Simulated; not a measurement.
## Structures of Li3F: which is lowest?

Plane-wave DFT with scalar-relativistic PAW potentials, cutoff 420 eV, Γ-centred meshes chosen by cell and gap, Gaussian smearing with energies taken to zero width. Every cell was relaxed (cell and atoms) in a run of its own, within the symmetry of its start. Functional: PBE.

Relaxed structures (starts from databases or built by putting these elements on another compound's sites):
A. Cmcm, 8 atoms in the computed cell, a = 2.668 Å, b = 10.358 Å, c = 8.789 Å; sites (symmetry × multiplicity) Li m.. × 8 + m2m × 4, F m2m × 4; start: built
B. Pm-3m, 4 atoms in the computed cell, a = 3.969 Å; sites (symmetry × multiplicity) Li 4/mm.m × 3, F m-3m × 1; start: built
C. C2, 8 atoms in the computed cell, a = 9.136 Å, b = 4.996 Å, c = 5.778 Å, β = 112.7°; sites (symmetry × multiplicity) Li 1 × 4 + 1 × 4 + 1 × 4, F 1 × 4; start: built

Rank them by energy. Could pressure change the order?

| structure | group | E − E(lowest) (meV/atom) | V (Å³/atom) | gap on mesh (eV) |
| --- | --- | --- | --- | --- |
| C | C2 | 0.0 | 15.20 | 0.00 |
| A | Cmcm | 43 | 15.18 | 0.00 |
| B | Pm-3m | 107 | 15.63 | 0.00 |

C is lowest, 43 meV/atom under A. The two lowest differ in volume by under 3 %, too little for a first-order estimate of what pressure does to that pair (other pairs aren't weighed here); with rigid cells even 3 % in favour of the higher one would need about 15 GPa. Other structures may lie lower than all of these, and vibrations aren't counted.

Spin polarisation was left out, and a magnetic state may lie lower.

Cost: 4 timed runs behind this (PBE cell relaxation; inputs of 4 to 8 atoms) needed 6.7 s to 1.9 min of wall time each, on one thread of Arm Neoverse V2 or Intel Xeon 6975P-C (Granite Rapids). Launch command: `dft run input.yaml --threads 1 --pin off --max-ram 2560MiB --backend cpu --events-out ev --progress --plain --runs-dir out`. The hosts were shared, and the program was a development build.
